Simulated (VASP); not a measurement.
Be3CdSe4:

```
Be Cd Se
1.0
     4.59404    0.00000    0.00000
     0.00000    4.59404    0.00000
     0.00000    0.00000    8.67151
Be Cd Se
3 1 4
Cartesian
  0.0000 0.0000 4.3358
  2.2970 2.2970 1.2767
  2.2970 2.2970 7.3948
  0.0000 0.0000 0.0000
  0.0000 2.2970 2.7644
  2.2970 0.0000 2.7644
  0.0000 2.2970 5.9071
  2.2970 0.0000 5.9071
```

The cell was built by a generator and needn't be a form met in nature.

| Quantity | Value |
| --- | --- |
| Program | VASP 6.6.1 |
| Task | relaxation of cell and atoms |
| Functional | PBE |
| Potentials or basis | VASP PAW PBE potentials, release 64 (Be, Cd, Se) |
| Cutoff | 520 eV |
| k mesh | 3 × 3 × 2 |
| Occupations | gaussian, width 0.15 eV |
| Spin | no spin polarisation |

At the start: pressure -9.3 GPa; volume 22.88 Å³/atom.

Question: How do energy, volume and symmetry change on relaxing?

Answer: Over 16 steps the energy falls by 251.2 meV/atom and the volume is 18.12 Å³/atom (-20.8 %); space group P4/mmm (No. 123, to 0.05 Å).

The path:
```csv
step,energy change (eV),largest force (eV/Å),pressure (GPa),volume (Å³)
1,0.0000,0.6204,-9.34,183.01
2,-1.4242,0.7958,-1.77,149.90
3,-1.4650,0.8225,0.42,144.50
4,-1.4641,0.8287,0.92,143.72
5,-1.6410,0.7141,1.06,142.97
6,-1.9569,0.2634,1.79,140.51
7,-1.9574,0.2490,1.99,140.17
8,-1.9901,0.1564,-1.31,147.68
9,-1.9994,0.1849,-0.43,145.19
10,-1.9993,0.1862,-0.26,144.95
11,-1.9994,0.1858,-0.13,145.05
12,-2.0069,0.1233,0.13,144.51
13,-2.0070,0.1135,0.15,144.43
14,-2.0065,0.0960,0.25,144.28
15,-2.0070,0.1111,0.19,144.41
16,-2.0096,0.0353,-0.09,144.93
```

Final structure:
```
Be Cd Se
1.0
     4.36102    0.00000    0.00000
     0.00000    4.36102    0.00000
     0.00000    0.00000    7.62038
Be Cd Se
3 1 4
Direct
  0.00000 0.00000 0.50000
  0.50000 0.50000 0.15869
  0.50000 0.50000 0.84131
  0.00000 0.00000 0.00000
  0.00000 0.50000 0.28611
  0.50000 0.00000 0.28611
  0.00000 0.50000 0.71389
  0.50000 0.00000 0.71389
```

Caveat: the k mesh is coarse (spacing up to 0.46 Å⁻¹), so the values aren't converged; the volume moved by over 15 % at a fixed basis, so the end points are rough.

Cost: the PBE cell relaxation behind this (8 atoms in its input) took 32 s (wall time) on 4 MPI ranks of Intel Xeon 6975P-C (Granite Rapids). Command: `mpirun -np 4 vasp_std > vasp.out`. The host was shared with other jobs, which can slow a run.
